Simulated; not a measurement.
**V_Mg in KMgF3 (Pm-3m): convergence with the plane-wave cutoff**

Question: how much does the plane-wave cutoff change the (−1/−2) level of V_Mg in KMgF3 (Pm-3m), and what does each choice cost? Model: a cell of 40 host atoms with 1 Mg taken out.

Calculated with an electronic-structure code; plane-wave PAW DFT; relaxations with PBE, then single points with PBE, on supercells at fixed charge in a uniform background.

## (1) Set-up

The cell holds 39 atoms: 8 K, 7 Mg and 24 F. Cell: a = 8.109 Å, b = 8.109 Å, c = 8.109 Å, α = 90.0°, β = 90.0°, γ = 90.0°. It derives from KMgF3 (space group Pm-3m). Nearest the centre at fractional (0.500, 0.500, 0.500): F20 at 2.03 Å, F37 at 2.03 Å, F34 at 2.03 Å, F28 at 2.03 Å, F38 at 2.03 Å, F39 at 2.03 Å, K1 at 3.51 Å, K36 at 3.51 Å. The cell carries charge −2.

As a file:

```xyz
39
Lattice="8.1090 0.0000 0.0000 0.0000 8.1090 0.0000 0.0000 0.0000 8.1090" Properties=species:S:1:pos:R:3 pbc="T T T"
K     2.0272    2.0272    2.0272
Mg    0.0000    0.0000    0.0000
F     0.0000    2.0272    0.0000
F     0.0000    0.0000    2.0272
F     2.0272    0.0000    0.0000
K     2.0272    2.0272    6.0817
Mg    0.0000    0.0000    4.0545
F     0.0000    2.0272    4.0545
F     0.0000    0.0000    6.0817
F     2.0272    0.0000    4.0545
K     2.0272    6.0817    2.0272
Mg    0.0000    4.0545    0.0000
F     0.0000    6.0817    0.0000
F     0.0000    4.0545    2.0272
F     2.0272    4.0545    0.0000
K     2.0272    6.0817    6.0817
Mg    0.0000    4.0545    4.0545
F     0.0000    6.0817    4.0545
F     0.0000    4.0545    6.0817
F     2.0272    4.0545    4.0545
K     6.0817    2.0272    2.0272
Mg    4.0545    0.0000    0.0000
F     4.0545    2.0272    0.0000
F     4.0545    0.0000    2.0272
F     6.0817    0.0000    0.0000
K     6.0817    2.0272    6.0817
Mg    4.0545    0.0000    4.0545
F     4.0545    2.0272    4.0545
F     4.0545    0.0000    6.0817
F     6.0817    0.0000    4.0545
K     6.0817    6.0817    2.0272
Mg    4.0545    4.0545    0.0000
F     4.0545    6.0817    0.0000
F     4.0545    4.0545    2.0272
F     6.0817    4.0545    0.0000
K     6.0817    6.0817    6.0817
F     4.0545    6.0817    4.0545
F     4.0545    4.0545    6.0817
F     6.0817    4.0545    4.0545
```

Known beforehand: the electronic dielectric constant, 2.10, and the static one, 8.19, computed on the host (DFPT, PBEsol).

The cell's shortest repeat is 8.1 Å.

## (2) Relaxing both charge states, PBE

The study needs fixed structures, so each charge is relaxed once, at the zone centre alone, from small random displacements that break the symmetry of the site.

qm2.relax/input.yaml reads:

```yaml
crystal:
  lattice:
    - [4.05449389, 0.0, 0.0]
    - [0.0, 4.05449389, 0.0]
    - [0.0, 0.0, 4.05449389]
  atoms:
    - { symbol: K, position: [0.5, 0.5, 0.5] }
    - { symbol: Mg, position: [0.0, 0.0, 0.0] }
    - { symbol: F, position: [0.0, 0.5, 0.0] }
    - { symbol: F, position: [0.0, 0.0, 0.5] }
    - { symbol: F, position: [0.5, 0.0, 0.0] }
  supercell: [2, 2, 2]
  defects: [{ vacancy: 36 }]
total_charge: -2
basis:
  ecutwfc: 420
  xc_grid: 2
hamiltonian:
  xc: pbe
  pseudopotentials: { kind: paw, paw: { folder: soft_1 } }
kpoints:
  mp_grid: { grid: [1, 1, 1] }
scf:
  occupations: { method: fixed }
  max_iter: 80
output:
  forces: true
  charged_corrections:
    epsilon: 2.1
    static_epsilon: 8.19
    defect_position: [0.5, 0.5, 0.5]
relax:
  f_tol: 0.02
  max_steps: 60
  random_displacement: { amplitude: 0.05, seed: 7798 }
checkpoint:
  write: "../qm2.relax.run"
  compress: false
  write_wavefunctions: true
  write_every: 100000
```

Run with:

```bash
> dft run input.yaml --threads 8 --pin off --max-ram 17899MiB --backend cpu --events-out ev --progress --plain --runs-dir out
```

Numbers of over 12 decimals in the logs are rounded to 6 here.

What it wrote:

```text
[... repeated set-up lines and file paths are left out, and long positions are rounded to six places ...]
Engine: dft, aarch64-unknown-linux-gnu
Pseudopotentials: kind: paw
Pseudopotential: K, paw, valence charge 9, recommended cutoff 420 eV (normal), soft_1/K.paw
Pseudopotential: Mg, paw, valence charge 10, recommended cutoff 420 eV (normal), soft_1/Mg.paw
Pseudopotential: F, paw, valence charge 7, recommended cutoff 420 eV (normal), soft_1/F.paw
Functional definition: PBE
  parameter kappa = 0.804
  parameter beta = 0.066725
  exchange = pbe_x(kappa = kappa, mu = beta*pi^2/3)
  correlation = pbe_c(beta = beta)
Crystal: 39 atoms, lattice volume = 533.212 Å³
Basis set: ecut = 420 eV, 10395 PW (Γ), exchange–correlation on 120×120×120 points (8 copies of the dense FFT grid, shifted against one another)
Bands: 195, of which v1, the nominal top of the filled ones, is band 156 counted from 1 (155 counted from 0)
Symmetry: 1 space group operations
k-points: 1
Non-local potential: K, projectors of the file, l = 0: 3, l = 1: 2, l = 2: 2
Non-local potential: Mg, projectors of the file, l = 0: 3, l = 1: 2, l = 2: 1
Non-local potential: F, projectors of the file, l = 0: 2, l = 1: 2, l = 2: 1
PAW form: soft (Blöchl's): semilocal exchange-correlation on the pseudo side does not see the compensation charge
PAW one-centre angular grid: K, 110 points (default); XC on 64 Gauss nodes
PAW one-centre angular grid: Mg, 110 points (default); XC on 64 Gauss nodes
PAW one-centre angular grid: F, 110 points (default); XC on 64 Gauss nodes
Initial density: superposition of atomic densities (chi_scale 0.1, normalization cell, long waves kept (reshape's long-wave potential 0.33 eV rms))
Initial wavefunctions: pseudopotential atomic-orbital guess
Functional: x = pbe(κ = 0.804, μ = 0.219515), c = pbe(β = 0.066725)
SCF iter   1: F=—  HF=-45243.351277 eV  |F-HF|=—  |Δ(HF+E_count)|=         —  Δρ=1.46e-1  dr2=9.13e1  ethr=3.10e-3  ⟨swp⟩=4.0  Hψ=576  notcnv=0  defer=37
preconditioner: auto → Resta (q_TF=auto, 2.495 Å⁻¹)  ε∞=3.4  [insulator: Δε(μ)=2.719 eV  Ē_g=16.004 eV  n_scr=146 (ndim 8)  ℏωp=24.9 eV  f_vac=0.003  ε∞_Penn≈3.4]
SCF iter   2: F=—  HF=-45217.530712 eV  |F-HF|=—  |Δ(HF+E_count)|=    2.58e1  Δρ=4.89e-2  dr2=9.66e0  ethr=3.10e-3  ⟨swp⟩=3.0  Hψ=435  notcnv=0  defer=36
SCF iter   3: F=—  HF=-45215.674219 eV  |F-HF|=—  |Δ(HF+E_count)|=    1.86e0  Δρ=1.98e-2  dr2=2.65e0  ethr=3.09e-3  ⟨swp⟩=3.0  Hψ=345  notcnv=0  defer=30
SCF iter   4: F=—  HF=-45215.245910 eV  |F-HF|=—  |Δ(HF+E_count)|=   4.28e-1  Δρ=9.63e-3  dr2=5.28e-1  ethr=8.48e-4  ⟨swp⟩=3.0  Hψ=302  notcnv=0  defer=36
SCF iter   5: F=—  HF=-45215.131215 eV  |F-HF|=—  |Δ(HF+E_count)|=   1.15e-1  Δρ=3.95e-3  dr2=6.19e-2  ethr=1.69e-4  ⟨swp⟩=3.0  Hψ=320  notcnv=0  defer=37
SCF iter   6: F=—  HF=-45215.122951 eV  |F-HF|=—  |Δ(HF+E_count)|=   8.26e-3  Δρ=6.93e-4  dr2=2.37e-3  ethr=1.99e-5  ⟨swp⟩=2.0  Hψ=310  notcnv=0  defer=37
SCF iter   7: F=—  HF=-45215.127253 eV  |F-HF|=—  |Δ(HF+E_count)|=   4.30e-3  Δρ=2.04e-4  dr2=1.93e-4  ethr=7.59e-7  ⟨swp⟩=2.0  Hψ=316  notcnv=0  defer=37
SCF iter   8: F=—  HF=-45215.127342 eV  |F-HF|=—  |Δ(HF+E_count)|=   8.83e-5  Δρ=1.01e-4  dr2=3.40e-5  ethr=6.20e-8  ⟨swp⟩=2.0  Hψ=321  notcnv=0  defer=37
SCF iter   9: F=-45215.127340 eV  HF=-45215.127339 eV  |F-HF|=9.88e-7  |Δ(HF+E_count)|=   2.90e-6  Δρ=3.29e-5  dr2=4.63e-6  ethr=3.21e-9  ⟨swp⟩=4.0  Hψ=631  notcnv=0
SCF 1 converged in 9 iterations: F = -45215.127340 eV  dr2 = 4.63e-6
[...]
relax step   1: F+E_penalty+E_count = -45215.12733976 eV  Δ(F+E_penalty+E_count) = +0.000e0 eV  max|allowed force component| = 2.130e0 eV/Å  Δτ_max = 0.0000 Å  (9 SCF iters, dr2 threshold 1.00e-5 eV, accepted)
[...]
E_aug_tail   = 0.017025  (compensation charges beyond the density's cutoff)
  E_ewald      = -20172.416383
  E_smearing   = -0.000000  (= −TS)
  E_closure    = -0.000000  (closes the sum)
  E_deformation_potential = -26.437566  (in the stress; not in F)
  Σ components = -45217.452432   (vs F -45217.452432, Δ=0.00e0)
--- Forces (eV/Å), atoms counted from 1 ---
  atom   1  K     -0.00021501    -0.00407290    -0.00741646
  atom   2  Mg     0.00016346    -0.00066095     0.00392448
  atom   3  F      0.00543486    -0.00200161     0.00519432
  atom   4  F      0.00157386    -0.00132334    -0.00263868
  atom   5  F     -0.00281744     0.00130835     0.00177929
  atom   6  K     -0.00551488     0.00460993    -0.00075580
  atom   7  Mg     0.00415500     0.00164740     0.00081873
  atom   8  F      0.00121742    -0.00156747     0.00076539
  atom   9  F      0.00046366    -0.00159988     0.00583048
  atom  10  F      0.00032670    -0.00046517     0.00273147
  atom  11  K     -0.00263966    -0.00155836    -0.00576477
  atom  12  Mg    -0.00170921    -0.00274421     0.00048876
  atom  13  F      0.00086593     0.00867546    -0.00126240
  atom  14  F      0.00103864     0.00006705     0.00399564
[...]
atom  35  F      0.00381755    -0.00095172     0.00372574
  atom  36  K     -0.00945208     0.00617835    -0.00386059
  atom  37  F      0.00064825     0.01004715    -0.00151673
  atom  38  F      0.00496495     0.00096837     0.01468421
  atom  39  F      0.01177095     0.00542263     0.00593479
  max |Σ_I F_I| component: 8.33e-5 eV/Å
--- Charged-cell corrections in eV (Makov–Payne, q = -2.000 e, ε = 8.190) ---
  F (periodic)     = -45217.452432  (uncorrected; the corrections below are reported, never added to it)
  E_corr1          = +1.230371  (monopole, q²α_M/2εL)
  F Makov-Payne    = -45216.222061  (F + E_corr1; no measured alignment; for a localised charge, not one spread in a band: unchecked)
  no potential alignment in this run, which stands beside a crystal: run the host's input off dft write-host-input, and read the two finished runs by dft place-levels (neither reads a slab, a wire or a sheet, whose cell leaves a vacuum)
--- Band table (eV) ---
  k-point 0: bands = ["-69.2124", "-69.1941", "-69.1931", "-69.1925", [... 187 left out ...] "14.6002", "14.6010", "14.6022", "14.6542"]
--- Relaxed structure (5 steps of the walk, 5 accepted, 0 SCFs on fresh bases) ---
  F+E_penalty+E_count = -45217.45243207 eV   max|allowed force component| = 1.469e-2 eV/Å
  atoms:
    - { symbol: K, position: [0.268715, 0.268442, 0.269615] }
    - { symbol: Mg, position: [0.000192, 9.872301686774357e-6, 0.000634] }
    - { symbol: F, position: [-0.001748, 0.250099, -0.000677] }
    - { symbol: F, position: [-0.000844, 0.001243, 0.250751] }
    - { symbol: F, position: [0.250261, 0.001510, 0.001575] }
    - { symbol: K, position: [0.268594, 0.267841, 0.732988] }
    - { symbol: Mg, position: [0.000272, 8.877217066898682e-5, 0.500671] }
    - { symbol: F, position: [0.000706, 0.246773, 0.501567] }
    - { symbol: F, position: [0.001182, -0.001047, 0.750518] }
    - { symbol: F, position: [0.246963, -1.7153065163892396e-5, 0.499846] }
    - { symbol: K, position: [0.268638, 0.732016, 0.269408] }
    - { symbol: Mg, position: [0.000313, 0.500034, 0.000794] }
    - { symbol: F, position: [0.001755, 0.749836, 0.001726] }
    - { symbol: F, position: [0.000658, 0.499057, 0.247365] }
    - { symbol: F, position: [0.246937, 0.498649, 0.000818] }
    - { symbol: K, position: [0.268575, 0.732356, 0.733711] }
    - { symbol: Mg, position: [0.000344, 0.500129, 0.500774] }
    - { symbol: F, position: [-0.000127, 0.753425, 0.499580] }
    - { symbol: F, position: [-0.000210, 0.500906, 0.754170] }
    - { symbol: F, position: [0.232391, 0.500675, 0.501553] }
    - { symbol: K, position: [0.732826, 0.268029, 0.268925] }
    - { symbol: Mg, position: [0.500192, 4.193789008784566e-5, 0.000959] }
    - { symbol: F, position: [0.501596, 0.246650, 0.000912] }
    - { symbol: F, position: [0.500957, -7.805940164723242e-5, 0.247575] }
[...]
- { symbol: K, position: [0.732444, 0.268523, 0.733294] }
    - { symbol: Mg, position: [0.500465, 0.000147, 0.500998] }
[...]
- { symbol: K, position: [0.732261, 0.732386, 0.269161] }
    - { symbol: Mg, position: [0.500336, 0.499996, 0.000911] }
[...]
- { symbol: F, position: [0.500486, 0.499975, 0.232995] }
    - { symbol: F, position: [0.753583, 0.501477, 0.000852] }
    - { symbol: K, position: [0.732804, 0.731863, 0.733125] }
    - { symbol: F, position: [0.500599, 0.768096, 0.501297] }
    - { symbol: F, position: [0.500236, 0.500006, 0.768826] }
    - { symbol: F, position: [0.768286, 0.499714, 0.500413] }
[key lines of the parts left out:]
SCF converged after 4 iterations
Free energy (F): -45217.452432 eV
Fermi energy:    2.332341 eV
```

The job ended after 7 s (8 threads of Arm Neoverse V1, shared host; peak memory 0.7 GiB).

Relaxation path:

```tsv
step	energy less that of the first step (eV)	largest force component (eV/Å)
1	0.0000	2.1296
2	-1.8918	1.0794
3	-2.1325	0.4309
4	-2.3251	0.0147
5	-2.3251	0.0147
```

The atoms that moved most (Å, from the sites as typed, ahead of the random displacement, the mean shift of all atoms taken out):

```tsv
atom	dx	dy	dz	length
K1	0.149	0.149	0.152	0.260
K11	0.148	-0.146	0.150	0.257
K31	-0.147	-0.143	0.148	0.253
K26	-0.145	0.150	-0.143	0.253
K6	0.148	0.144	-0.145	0.253
K36	-0.142	-0.148	-0.144	0.251
K21	-0.142	0.146	0.146	0.250
K16	0.148	-0.144	-0.139	0.249
```

Final coordinates:

```xyz
39
Lattice="8.1090 0.0000 0.0000 0.0000 8.1090 0.0000 0.0000 0.0000 8.1090" Properties=species:S:1:pos:R:3 pbc="T T T"
K     2.1790    2.1768    2.1863
Mg    0.0016    0.0001    0.0051
F    -0.0142    2.0280   -0.0055
F    -0.0068    0.0101    2.0333
F     2.0294    0.0122    0.0128
K     2.1780    2.1719    5.9438
Mg    0.0022    0.0007    4.0599
F     0.0057    2.0011    4.0672
F     0.0096   -0.0085    6.0859
F     2.0026   -0.0001    4.0532
K     2.1784    5.9359    2.1846
Mg    0.0025    4.0548    0.0064
F     0.0142    6.0804    0.0140
F     0.0053    4.0468    2.0059
F     2.0024    4.0435    0.0066
K     2.1779    5.9387    5.9497
Mg    0.0028    4.0555    4.0608
F    -0.0010    6.1095    4.0511
F    -0.0017    4.0618    6.1156
F     1.8845    4.0600    4.0671
K     5.9425    2.1734    2.1807
Mg    4.0560    0.0003    0.0078
F     4.0674    2.0001    0.0074
F     4.0623   -0.0006    2.0076
F     6.0822   -0.0153   -0.0024
K     5.9394    2.1775    5.9463
Mg    4.0583    0.0012    4.0626
F     4.0592    1.8830    4.0612
F     4.0480    0.0023    6.1165
F     6.1118    0.0029    4.0674
K     5.9379    5.9389    2.1826
Mg    4.0572    4.0545    0.0074
F     4.0439    6.1090    0.0073
F     4.0584    4.0543    1.8894
F     6.1108    4.0665    0.0069
K     5.9423    5.9347    5.9449
F     4.0594    6.2285    4.0650
F     4.0564    4.0545    6.2344
F     6.2300    4.0522    4.0578
```

Neighbours of the ideal centre at the end:

```tsv
atom	distance (Å)
F34	2.165
F20	2.170
F28	2.172
F37	2.174
F39	2.176
F38	2.180
K1	3.246
K11	3.249
K31	3.256
K21	3.258
K6	3.261
K26	3.264
K16	3.265
K36	3.267
```

```tsv
charge	moment set (μB)	steps	largest displacement (Å)	time
−2	0	5	0.26	7 s
−1	1	6	0.21	34 s
```

The relaxation ends 60 meV an atom lower than the displaced start, with a largest force component of 0.015 eV/Å.

(Continued in part 2 of 2.)

[Logs are printed without paths, hosts, clocks, repeated set-up lines and the standing remarks that a program may print on its own settings, such as how far it seeks lower states.]

[Hosts, paths, dates, database ids (printed as entryN), source tags and the programs' standing remarks are cut or masked in the printed files.]

[Where a table of states has a column of steps, it counts the stored structures, which are thinned; the runs took as many ionic steps or more.]

[For some hosts the program warned that the k-mesh of the response run may be too coarse for force constants and the static dielectric constant; such warnings are not shown here.]
